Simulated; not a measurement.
## Competing defect configurations in cubic perovskite KZnF3, charge 0

Calculated with an electronic-structure code (density functional theory, PAW, plane waves); no spin–orbit coupling unless a column names it. Supercell K6Mg2Zn8F24, charge 0, a = 8.105 Å, b = 8.105 Å, c = 8.105 Å, α = 90.00°, β = 90.00°, γ = 90.00°, the single k point (¼, ¼, ¼). All starts hold the same atoms, so total energies compare directly. Each was relaxed with PBEsol in a fixed cell; other functionals are single points on PBEsol atoms.

Starts (places in fractions of the cell):
- start 1: Mg started on a K site and Mg started on a K site, 5.73 Å apart at the start at (0.500, 0.500, 0.500; 0.000, 0.000, 0.500)
- start 2: Mg started on a K site and Mg started on a K site, 4.05 Å apart at the start at (0.500, 0.500, 0.500; 0.000, 0.500, 0.500)
- start 3: Mg started on a K site and Mg started on a K site, 7.02 Å apart at the start at (0.500, 0.500, 0.500; 0.000, 0.000, 0.000)

Q: Which start is likely to end lowest, and by about how much?

A: PBEsol: start 3, by 1.47 eV over the next; r²SCAN: start 3, by 2.15 eV over the next.

| start | PBEsol energy above the lowest (eV) | r²SCAN energy above the lowest (eV) | moment (μB, PBEsol) | nearest atoms at the end (Å) |
| --- | --- | --- | --- | --- |
| start 1 | 1.78 | 2.49 | 0 (no spin) | F 2.05, F 2.07, F 2.08, F 2.10 |
| start 2 | 1.47 | 2.15 | 0 (no spin) | F 2.02, F 2.03, F 2.03, F 2.10 |
| start 3 | 0.00 | 0.00 | 0 (no spin) | F 1.86, F 2.04, F 2.10, F 2.12 |

The functionals agree on the lowest. By r²SCAN the Boltzmann weight of the second against the lowest is about 1e-11 at 1000 K, before site counts and vibrations. In start 3 an atom moved over 1.2 Å, so the end is another structure than the start's name says.

Nearest atoms count from the first placed atom, else from the first vacant site. Each end is a point of small forces, not tested as a minimum, and a lower structure may exist that no start reached. The ideal cubic host may itself distort, and open points of one kind can be equal by symmetry.

Timing: 7 timed runs behind this (inputs of 40 atoms) took 7.2 to 89 s of wall time each (median 26 s), on 8 threads of various AMD EPYC and Intel Xeon processors. Of these: r2SCAN single point (3 runs), 7.2 to 25 s each; PBEsol relaxation (3 runs), 26 to 89 s each. Launch command: `dft run in.yaml --threads 8 --pin off --max-ram 13300MiB --runs-dir r --events-out ev --progress --plain`. The times give a sense of scale, and aren't a controlled comparison. The machines were shared with other jobs. The program was a development build.
